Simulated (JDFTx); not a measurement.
The system is CuO.

```
Cu O
1.0
     2.55255    0.00000    0.00000
     0.00000    2.55255    0.00000
     0.00000    0.00000    2.55255
Cu O
1 1
Direct
  0.00000 0.00000 0.00000
  0.50000 0.50000 0.50000
```

Measurements of this composition are mostly on another form, of space group No. 15.

| Property | Result |
| --- | --- |
| Program | JDFTx 1.7.0 (patched build) |
| Task | relaxation of cell and atoms |
| Functional | PBE |
| Potentials or basis | unnamed-code-NC-SR-PBE with smoothed tails |
| Cutoff | 1252 eV |
| Density cutoff | 10014 eV |
| k mesh | 6 × 6 × 6 |
| Occupations | fermi-dirac, width 0.05 eV |
| Spin | no spin polarisation |

At the start: pressure 20.9 GPa; volume 8.32 Å³/atom.

How do energy, volume and symmetry change on relaxing?

Over 6 steps the energy falls by 48.6 meV/atom and the volume is 9.12 Å³/atom (+9.6 %); space group Pm-3m (No. 221, to 0.05 Å).

The path:
```tsv
step	energy change (eV)	largest force (eV/Å)	pressure (GPa)	volume (Å³)
1	0.0000	0.0000	20.89	16.63
2	-0.0209	0.0000	18.19	16.80
3	-0.0958	0.0000	2.11	18.04
4	-0.0971	0.0000	0.25	18.21
5	-0.0971	0.0000	0.04	18.23
6	-0.0971	0.0000	0.01	18.23
```

Final structure:
```
Cu O
1.0
     2.63206    0.00000    0.00000
     0.00000    2.63206    0.00000
     0.00000    0.00000    2.63206
Cu O
1 1
Direct
  0.00000 0.00000 0.00000
  0.50000 0.50000 0.50000
```

Caveat: the k mesh is coarse (spacing up to 0.41 Å⁻¹), so the values aren't converged; the plane waves are those of the starting cell, so after so large a change of volume the result is rough; an odd number of electrons without spin polarisation forces a metal; a magnetic or distorted state may lie lower; the run has no spin polarisation.

The PBE cell relaxation behind this (2 atoms in its input) took 82 s of wall time on one thread of Arm Neoverse V1. Launch command: `jdftx -c 1 -i CuO.in -o CuO.out`. The host was shared with other jobs.
